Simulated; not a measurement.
Relaxing an invented GeS structure

All numbers below come from an electronic-structure code, DFT PBE+D3(BJ), scalar-relativistic, plane waves, PAW. Cutoff 420 eV, Gaussian smearing, Γ-centred meshes. Cell and atoms relax first on a coarse mesh and then on a converged one. In between, the cell is made exact in the group found at 0.06 Å. The steps can't lower the symmetry of their start. No spin polarisation.

The guess for GeS was made by a generator: sheets of the GeAs type stacked in turn (P-6m2, No. 187) (elements of the layers in order: GeS (GeAs type), GeS (GeAs type)). A sheet's type names the database crystal that the layer was cut from.

```
CELL_PARAMETERS angstrom
3.54933 0.00000 0.00000
-1.77467 3.07381 0.00000
0.00000 0.00000 8.45720
ATOMIC_POSITIONS crystal
Ge 0.00000 0.00000 0.69155
Ge 0.00000 0.00000 0.30845
S 0.33333 0.66667 0.82441
S 0.33333 0.66667 0.17559
```

Formation energies are uncorrected and refer to the elements' standard structures at the same level.

Problem. Where does the relaxation end?

Solution. The symmetry stays P-6m2 (No. 187). The volume per atom grows by 17.2 %, from 23.1 to 27.0 Å³. The shortest distance goes from 2.34 Å (Ge–S) to 2.43 Å (Ge–S). The ratio c/a of the conventional cell changes by a factor of 1.25. The energy falls by about 0.19 eV/atom (the start's value is from the coarse mesh). Conventional cell: a = 3.476 Å, c = 10.333 Å. Ge is surrounded by 3 S at 2.43 Å; S is surrounded by 3 Ge at 2.43 Å.

```
Ge S
1.0
     3.47624    0.00000    0.00000
    -1.73812    3.01051    0.00000
     0.00000    0.00000   10.33318
Ge S
2 2
Direct
  0.00000 0.00000 0.69081
  0.00000 0.00000 0.30919
  0.33333 0.66667 0.82256
  0.33333 0.66667 0.17744
```

Problem. How does it come out in energy, and is it a metal?

Solution.

* Energy over the elements: −0.213 eV/atom
* Gap on the 12×12×4 mesh of the 4-atom cell: 1.29 eV

A negative formation energy is needed for stability but isn't enough: competing phases decide.

The last run used Gaussian smearing of 0.02 eV. Kohn–Sham gaps at this level usually fall short of measured ones. Symmetry constrained the relaxation, so the result can be a saddle point.

Wall time of the runs with 4 atoms in the input, where recorded: PBE+D3(BJ) single point, 1.5 s; PBE+D3(BJ) cell relaxation (2 runs), 18 to 41 s each. They ran on one thread of Intel Xeon 6975P-C (Granite Rapids). Launch command: `dft run input.yaml --threads 1 --pin off --max-ram 2048MiB --backend cpu --events-out ev --progress --plain --runs-dir out`. Each time covers all that its run computed. The hosts were shared with other jobs. The program was a development build.
